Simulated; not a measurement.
**ScClO, settings compared**

The input file (plane waves):

```yaml
crystal:
  lattice:
    - [3.48710231, -0.03295882, 0.03030081]
    - [-0.03670734, 3.81902092, -0.08704137]
    - [0.07424823, -0.19150376, 8.58406016]
  atoms:
    - { symbol: Cl, position: [0.225892, 0.224443, 0.173051] }
    - { symbol: Cl, position: [0.753658, 0.733825, 0.828313] }
    - { symbol: O, position: [0.756801, 0.756652, 0.460233] }
    - { symbol: O, position: [0.209159, 0.254881, 0.525085] }
    - { symbol: Sc, position: [0.751541, 0.270279, 0.402291] }
    - { symbol: Sc, position: [0.253694, 0.786948, 0.610203] }
kpoints:
  mp_grid: { grid: [5, 5, 2], shift: [0.0, 0.5, 0.5] }
magnetization:
  spin_polarized: false
scf:
  occupations: { method: cold, width: 0.0851 }
hamiltonian:
  pseudopotentials: { kind: paw }
  xc: pbe
basis:
  ecutwfc: 420
output:
  forces: true
  stress: true
  eigenvalues: true
```

Launch command:

```bash
dft run input.yaml --threads 1 --pin off --max-ram 2560MiB --backend cpu --events-out ev --progress --plain --runs-dir out
```

Origin of the cell: a known structure type with other elements, at an estimated volume, so it need not be a known compound.

Output of this run (shortened):

```
Pseudopotentials: kind: paw
Pseudopotential: Cl, paw, valence charge 7, recommended cutoff 420 eV (normal), Cl.paw
Pseudopotential: O, paw, valence charge 6, recommended cutoff 420 eV (normal), O.paw
Pseudopotential: Sc, paw, valence charge 11, recommended cutoff 420 eV (normal), Sc.paw
Functional definition: PBE
  exchange = pbe_x(kappa = kappa, mu = beta*pi^2/3)
  correlation = pbe_c(beta = beta)
Crystal: 6 atoms, lattice volume = 114.240 Å³
Basis set: ecut = 420 eV, 2251 PW (Γ), exchange–correlation on 48×54×120 points (8 copies of the dense FFT grid, shifted against one another)
Bands: 30, of which v1, the nominal top of the filled ones, is band 24 counted from 1 (23 counted from 0)
Symmetry: 1 space group operations
Space group: P1 (ITA 1), of the structure as read, at distance tolerance 4.9e-5 Å
[… 7 lines left out …]
Initial density: superposition of atomic densities (neutral atoms: chi_scale 0, normalization atom), corrected by the library's trained network
Functional: x = pbe(κ = 0.804, μ = 0.219515), c = pbe(β = 0.066725)
SCF iter   1: F=—  HF=-7577.570756 eV  Δρ=1.83e-3  dr2=3.38e-3
SCF iter   2: F=—  HF=-7577.570958 eV  S|Δr|=    0.00e0  Δρ=9.27e-4  dr2=9.07e-4
SCF iter   3: F=—  HF=-7577.571269 eV  S|Δr|=    0.00e0  Δρ=2.73e-4  dr2=1.22e-4
SCF iter   4: F=—  HF=-7577.571272 eV  S|Δr|=    0.00e0  Δρ=1.72e-4  dr2=3.96e-5
SCF iter   5: F=—  HF=-7577.571239 eV  S|Δr|=    0.00e0  Δρ=5.93e-5  dr2=5.88e-6
SCF iter   6: F=—  HF=-7577.571240 eV  S|Δr|=    0.00e0  Δρ=1.74e-5  dr2=5.44e-7
SCF iter   7: F=-7577.571240 eV  HF=-7577.571240 eV  S|Δr|=    0.00e0  Δρ=8.22e-6  dr2=9.14e-8
SCF 1 converged in 7 iterations: F = -7577.571240 eV  dr2 = 9.14e-8
SCF converged after 7 iterations
Stability not checked: this state was not tested for a lower state beside it, because cold or Methfessel-Paxton smearing, or corrected tetrahedra, fill the levels in a way that the test cannot read (fill_not_monotonic; […]
Free energy (F): -7577.571240 eV
Harris-Foulkes:  -7577.571240 eV  (|F-HF|=1.77e-8)
Internal energy: -7577.571240 eV  (E = F + TS)
E sigma→0 (E₀):  -7577.571240 eV
Fermi energy:    5.887563 eV
--- Per-component energies (eV) ---
  E_band       = -494.103675
  E_kinetic    = 1205.207560
  E_local      = -5468.575216  (includes V_loc(G=0)·N_el)
  E_nonlocal   = 311.105414
  E_hartree    = 2224.916392
  E_xc         = -575.693500
  E_vxc        = -697.551415  (∫ρ·V_xc dr)
  E_paw        = -3543.990883  (= ΣΔE_a)
  E_vpaw       = -294.126514  (= ΣTr[D̂ρ^β])
  E_aug_tail   = 0.005165  (compensation charges beyond the density's cutoff)
  E_ewald      = -1730.546171
  E_smearing   = 0.000000  (= −TS)
  Σ components = -7577.571240   (vs F -7577.571240, Δ=0.00e0)
--- Forces (eV/Å), atoms counted from 1 ---
  atom   1  Cl     0.076616     0.101391     0.731334
  atom   2  Cl    -0.115869     0.154645    -0.750620
  atom   3  O     -0.753036     1.060468     1.507315
  atom   4  O      2.088637     0.979723     1.757067
  atom   5  Sc    -0.996389    -1.360262    -4.057962
  atom   6  Sc    -0.299943    -0.935958     0.813050
  max |Σ_I F_I| component: 1.84e-4 eV/Å
--- Stress (GPa, compression-positive) ---
        3.908789       0.862568       1.056882
        0.862568      12.604098       0.213012
        1.056882       0.213013       0.426053
  P = ⅓ Tr σ = 5.6463 GPa (56.463 kbar)
```

The same input was run again with these changes:

1. `hamiltonian.dispersion` default → d4; `basis.ecutwfc` 420 → "58.8 Ry"
2. `hamiltonian.xc` pbe → r2scan; `scf.eigensolver.kind` default → davidson; `basis.precision` default → f64; `scf.initial_density.chi_scale` default → 0.0
3. `basis.ecutrho_ratio` default → 4
4. `hamiltonian.xc` pbe → lda; `kpoints.mp_grid.grid` [5, 5, 2] → [2, 2, 1]

```json
{"run": "base", "end": "converged", "SCF iterations": "7", "P (GPa)": "5.65", "max force component (eV/Å)": "4.058", "moment (μB)": "–", "ΔE(σ→0) (meV/atom)": "0"}
{"run": "1", "end": "converged", "SCF iterations": "8", "P (GPa)": "3.62", "max force component (eV/Å)": "3.998", "moment (μB)": "–", "ΔE(σ→0) (meV/atom)": "–"}
{"run": "2", "end": "converged", "SCF iterations": "11", "P (GPa)": "4.09", "max force component (eV/Å)": "4.157", "moment (μB)": "–", "ΔE(σ→0) (meV/atom)": "–"}
{"run": "3", "end": "converged", "SCF iterations": "7", "P (GPa)": "5.65", "max force component (eV/Å)": "4.058", "moment (μB)": "–", "ΔE(σ→0) (meV/atom)": "0.00"}
{"run": "4", "end": "converged", "SCF iterations": "9", "P (GPa)": "0.16", "max force component (eV/Å)": "3.579", "moment (μB)": "–", "ΔE(σ→0) (meV/atom)": "–"}
```

Energies are compared only where functional, datasets, charge and starting cell are the same.

Not properties of the system: run 4 (too coarse or loose: `kpoints.mp_grid.grid` = [2, 2, 1]).

Run 2: the cutoff lies below the datasets' advice.

The base run ran for 6.2 s on 1 thread of Arm Neoverse V2 (shared host), peak memory 0.34 GiB, from the program's own first density.
